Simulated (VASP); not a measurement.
Crystal: SrPb.

```
Sr Pb
1.0
     0.00000    3.85960    3.85960
     3.85960    0.00000    3.85960
     3.85960    3.85960    0.00000
Sr Pb
1 1
Direct
  0.25000 0.25000 0.25000
  0.00000 0.00000 0.00000
```

The cell was built by a generator and needn't be a form met in nature.

```yaml
Program: VASP 6.6.1
Task: single point
Functional: PBE
Potentials_or_basis: VASP PAW PBE potentials, release 64 (Sr_sv, Pb_d)
Cutoff: 520 eV
k_mesh: 6 × 6 × 6
Occupations: fermi-dirac, width 0.05 eV
Spin: no spin polarisation
```

On this cell: pressure 0.0 GPa; largest force zero by symmetry; band gap on the k mesh none (metal or under the smearing width).

The same run follows on a disturbed copy (atoms moved at random, drawn with an rms of 0.05 Å):

```xyz
2
Lattice="0.0000 3.8596 3.8596 3.8596 0.0000 3.8596 3.8596 3.8596 0.0000" Properties=species:S:1:pos:R:3 pbc="T T T"
Sr    1.8948    1.9537    1.9333
Pb   -0.0491   -0.0210    0.0000
```

Problem. What changes?

Solution. The energy (extrapolated to zero smearing) moves by +0.9 meV/atom; pressure 0.0 GPa; largest force 0.079 eV/Å; band gap on the k mesh none (metal or under the smearing width).

Forces on the atoms (eV/Å):
```
Sr  -0.023 -0.076 -0.002
Pb   0.023  0.076  0.002
```

Stress tensor (GPa, compression positive):
```
 0.02 -0.02 -0.36
-0.02  0.01 -0.11
-0.36 -0.11  0.02
```

Of two timed runs behind this (PBE single point; inputs of 2 atoms), the shorter took 33 s of wall time and the longer 3.2 min, on one MPI rank of Intel Xeon 6975P-C (Granite Rapids). Launch command: `mpirun -np 1 vasp_std > vasp.out`. The hosts were shared with other jobs, which can slow a run.
